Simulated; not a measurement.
SnS: ¹¹⁹Sn Mössbauer parameters

Cell: an entry of the Crystallography Open Database (COD) whose atoms were relaxed with PBE, the cell held.

Space group Pnma (No. 62); a = 11.3200, b = 4.0500, c = 4.2420 Å.

| site | Wyckoff | site symmetry | x | y | z |
| --- | --- | --- | --- | --- | --- |
| Sn | 4c | .m. | 0.1204 | 0.2500 | 0.1080 |
| S | 4c | .m. | 0.8517 | 0.2500 | 0.4769 |

One atom of each set is listed.

Level of theory: DFT, r2SCAN, plane waves and PAW, scalar-relativistic, 500 eV cutoff, Γ-centred 4×11×10 k-points, Fermi–Dirac smearing 0.02 eV.

Isomer shifts (against SnO₂) follow from the electron density at the nucleus, δ = α(ρ − ρ₀), with α = 0.093 mm s⁻¹ a₀³ and ρ₀ = 183072.84 a₀⁻³ from a line fitted to 8 measured compounds at this level of theory (rms miss 0.14 mm/s). ΔE_Q = ½eQV_zz(1 + η²/3)^½ with Q = -0.132 b for the 23.9 keV state.

Problem. Where do the absorption lines lie?

Solution. Sn (4 atoms a cell): δ = 3.39, |ΔE_Q| = 1.04 mm/s, a doublet at 2.87 and 3.91 mm/s.

Without spin–orbit coupling (the program notes it for Sn) the gradients can shift by some per cent, and by up to a factor of two, as the program warns. With these PAW files V_zz is typically within 2 to 3 % of all-electron values, but misses above 10 % occur on Sn. Shifts outside the range of the fitted compounds (-0.5 to 3.2 mm/s for Sn) are extrapolations.

The run took 90 s of wall time (90 s of CPU time) and 1.3 GiB at its peak, on 1 thread of Intel Xeon Platinum 8488C (Sapphire Rapids) (x86_64; 16 cores open to the job, memory cap 3.0 GiB, no GPU), a shared host with a load of 0.1 a core.
